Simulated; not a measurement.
GeBr₂: from a first guess to the relaxed fluorite type

First guess:

```xyz
3
Lattice="0.0000 2.7933 2.7933 2.7933 0.0000 2.7933 2.7933 2.7933 0.0000" Properties=species:S:1:pos:R:3 pbc="T T T"
Ge    0.0000    0.0000    0.0000
Br    1.3966    1.3966    1.3966
Br    4.1899    4.1899    4.1899
```

Computed with an electronic-structure code, DFT, PBE, PAW with the program's default frozen-core files, scalar-relativistic.

Cell and atoms relax within the symmetry of the start on a 11×11×11 k mesh with 0.08 eV Fermi–Dirac smearing.

The start is built from a prototype, known or not as a phase of this compound; the cutoff is 420 eV.

What is the pressure of the first guess?

99.2 GPa.

What does it relax to?

a = 6.999 Å, b = 6.999 Å, c = 6.999 Å, α = 90.00°, β = 90.00°, γ = 90.00° (conventional cell), 28.57 Å³ per atom:
```cif
data_structure
_symmetry_space_group_name_H-M 'Fm-3m'
_symmetry_Int_Tables_number 225
_cell_length_a 6.9990
_cell_length_b 6.9990
_cell_length_c 6.9990
_cell_angle_alpha 90.000
_cell_angle_beta 90.000
_cell_angle_gamma 90.000
_cell_volume 342.86
loop_
_atom_site_label
_atom_site_type_symbol
_atom_site_symmetry_multiplicity
_atom_site_Wyckoff_symbol
_atom_site_fract_x
_atom_site_fract_y
_atom_site_fract_z
_atom_site_occupancy
Ge1 Ge 4 a 0.00000 0.00000 0.00000 1
Br1 Br 8 c 0.25000 0.75000 0.75000 1
```

How much energy does the relaxation release?

2498 meV/atom.

Timing: the run behind this (3 atoms in its input) needed 24 s (wall time) on one thread (processor not recorded). The program was a development build.
